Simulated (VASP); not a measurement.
Something may be wrong with this VASP 6.6.1 calculation of LiS3.

INCAR

```
SYSTEM = LiS3
ALGO     = Damped         ! electronic algorithm
EDIFF    = 1E-7           ! SCF threshold, eV
ENCUT    = 520            ! plane-wave cutoff, eV
GGA      = PE             ! functional
HFSCREEN = 0.3            ! screening, 1/A
ISIF     = 2              ! what is computed and relaxed
ISMEAR   = -1             ! smearing method
IVDW     = 13             ! dispersion correction
LASPH    = .TRUE.         ! aspherical terms in the spheres
LCHARG   = .FALSE.        ! write CHGCAR
LHFCALC  = .TRUE.         ! exact exchange
LORBIT   = 11             ! projections on sites
LREAL    = .FALSE.        ! projectors in reciprocal space
LWAVE    = .FALSE.        ! write WAVECAR
NELM     = 51             ! most SCF steps
PREC     = Accurate       ! precision mode
PRECFOCK = Fast         
SIGMA    = 0.1            ! smearing width, eV
TIME     = 2.0
```

Contents of KPOINTS:

```
k-points
0
G
  4 4 4
  0 0 0
```

POSCAR

```
LiS3
4.4623
    0.999876745176      0.012435515317     -0.009154696009
    0.012435515317      0.987906908993      0.016582703987
   -0.009995069807      0.018105237210      1.097956883222
Li S
1 3
Direct
    0.0000000000      0.0000000000      0.8147500000
    0.0000000000      0.5000000000      0.1740600000
    0.5000000000      0.0000000000      0.1740600000
    0.0000000000      0.0000000000      0.3104500000
```

Potentials or basis: VASP PAW PBE potentials, release 64 (Li_sv, S).

Run with:

```bash
$ cat potpaw_PBE.64/Li_sv/POTCAR potpaw_PBE.64/S/POTCAR > POTCAR
$ mpirun -np 1 vasp_std > vasp.out
```

OUTCAR:

```text
SYSTEM = LiS3
   EDIFF = 1E-7
   ENCUT = 520
   GGA = PE
   HFSCREEN = 0.3
   ISIF = 2
   ISMEAR = -1
   IVDW = 13
   LASPH = .TRUE.
   LHFCALC = .TRUE.
   LORBIT = 11
   LREAL = .FALSE.
   NELM = 51
   PREC = Accurate
   PRECFOCK = Fast

 ion  position               nearest neighbor table
   1  0.000  0.000  0.815-   4 2.43   4 2.47
   2  0.000  0.500  0.174-   4 2.28   4 2.32
   3  0.500  0.000  0.174-   4 2.32   4 2.34
   4  0.000  0.000  0.310-   2 2.28   3 2.32   2 2.32   3 2.34   1 2.43   1 2.47

  LATTYP: Found a triclinic cell.
 ALAT       =     4.4093071919
 B/A-ratio  =     1.4049378116
 C/A-ratio  =     3.0982638362
 COS(alpha) =     0.0020198855
 COS(beta)  =     0.6736552215
 COS(gamma) =     0.6938660342

  Lattice vectors:

[... 162 lines left out ...]
   ENCUT4O =  -1.0   cutoff for four orbital integrals eV
   NKREDX  =     1    reduce k-point grid by
   NKREDY  =     1    reduce k-point grid by
   NKREDZ  =     1    reduce k-point grid by
   AEXX    =    0.2500 exact exchange contribution
   HFSCREEN=    0.3000 screening length (either q_TF or 0.3 A-1)
   HFSCREENC=   0.3000 screening length for correlation (either q_TF or 0.3 A-1)
   ENCUTFOCK=  -1.0 apply spherical cutoff to Coloumb kernel
   IVDW    =    13    specifies the selected vdW correction
   LEPSILON=     F    determine dielectric tensor
   LRPA    =     F    only Hartree local field effects (RPA)
 non-spin polarized calculation
  energy-cutoff  :      520.00
  volume of cell :       96.32
 maximum number of plane-waves:      2612
 NGX is ok and might be reduce to    36
  NGX = 18; NGY = 18; NGZ = 20
   NGX = 17   NGY = 17   NGZ = 19

 number of electron      21.0000002 magnetization

 Free energy of the ion-electron system (eV)
  ---------------------------------------------------
  ext. energy  EPLUGINS =         0.00000000
  ---------------------------------------------------
  free energy    TOTEN  =       283.92497583 eV

  energy without entropy =      283.98657065  energy(sigma->0) =      283.95577324

------------------------ aborting loop because hard stop was set ---------------------------------------

 total charge

# of ion       s       p       d       tot
------------------------------------------
    1        1.157   0.168   0.000   1.325
    2        0.883   2.254   0.000   3.136
    3        0.733   0.557   0.000   1.290
    4        0.989   2.441   0.000   3.430
--------------------------------------------------
tot          3.762   5.420   0.000   9.181
```

On the terminal:

```text
POSCAR found type information on POSCAR LiS
 POSCAR found :  2 types and       4 ions
[... 26 lines left out ...]

 soft stop encountered!  aborting job ...
```

Problem. How did it end, and where is the flaw?

Solution. The run was cut off at its time limit. The input holds a flaw that was put in on purpose: damping step far too long (ALGO = Damped; TIME = 2).

Time and hardware: the VASP run behind this (4 atoms in its input) was stopped at its time limit after 6 min of wall time on one MPI rank of Intel Xeon 6975P-C (Granite Rapids). The host was shared with other jobs.
